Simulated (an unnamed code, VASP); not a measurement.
## Two plane-wave programs on Ba3HfO

```
Ba Hf O
1.0
     5.81863    0.00000    0.00000
    -2.90932    5.03908    0.00000
     0.00000    0.00000    4.93666
Ba Hf O
3 1 1
Direct
  0.50000 0.00000 0.50000
  0.00000 0.50000 0.50000
  0.50000 0.50000 0.50000
  0.00000 0.00000 0.50000
  0.00000 0.00000 0.00000
```

Alike in both runs: task relaxation of cell and atoms; functional PBE; k mesh 3 × 3 × 4; occupations gaussian, width 0.1 eV; no spin polarisation.

|  | VASP | unnamed code |
| --- | --- | --- |
| version | VASP 6.6.1 | unnamed code |
| potentials or method | VASP PAW PBE potentials, release 64 (Ba_sv, Hf_pv, O) | scalar-relativistic, plane waves, PAW |
| plane-wave cutoff (eV) | 600 | 420 |
| valence electrons in the cell | 46 | 62 |

|  | VASP | unnamed code | unnamed code less VASP |
| --- | --- | --- | --- |
| gap on the k mesh at the Fermi level, each at its own relaxed structure (eV) | none | none | - |
| relaxed volume (Å³/atom) | 41.87 | 43.31 | +1.440 |
| relaxed cell length with the largest relative difference (Å) | 7.790 | 7.910 | +0.1204 |
| energy change over the relaxation (meV/atom) | -1990 | -1842 | +148.2 |

A gap of «none» marks a metal or a gap that the smearing closes. The two sets of potentials don't hold the same shells in valence.

Caveats: the k mesh is coarse (spacing up to 0.42 Å⁻¹), so the values aren't converged; the volume moved by over 15 % (VASP). The runs have no spin-orbit coupling, so splittings on Ba, Hf are missing.

Run times:

|  | VASP | unnamed code |
| --- | --- | --- |
| wall time | not given | 68 s |
| run on | 1 core | 1 thread |
| processor | Intel Xeon 6975P-C (Granite Rapids) | Arm Neoverse V1 |
| launch command | `mpirun -np 1 vasp_std > vasp.out` | `dft run input.yaml --threads 1 --pin off --max-ram 2560MiB --backend cpu --events-out ev --progress --plain --runs-dir out` |

Each time is that of a single run on a shared host, so it is rough. The unnamed code's time covers its whole relaxation, of 13 steps. The unnamed code was a development build.
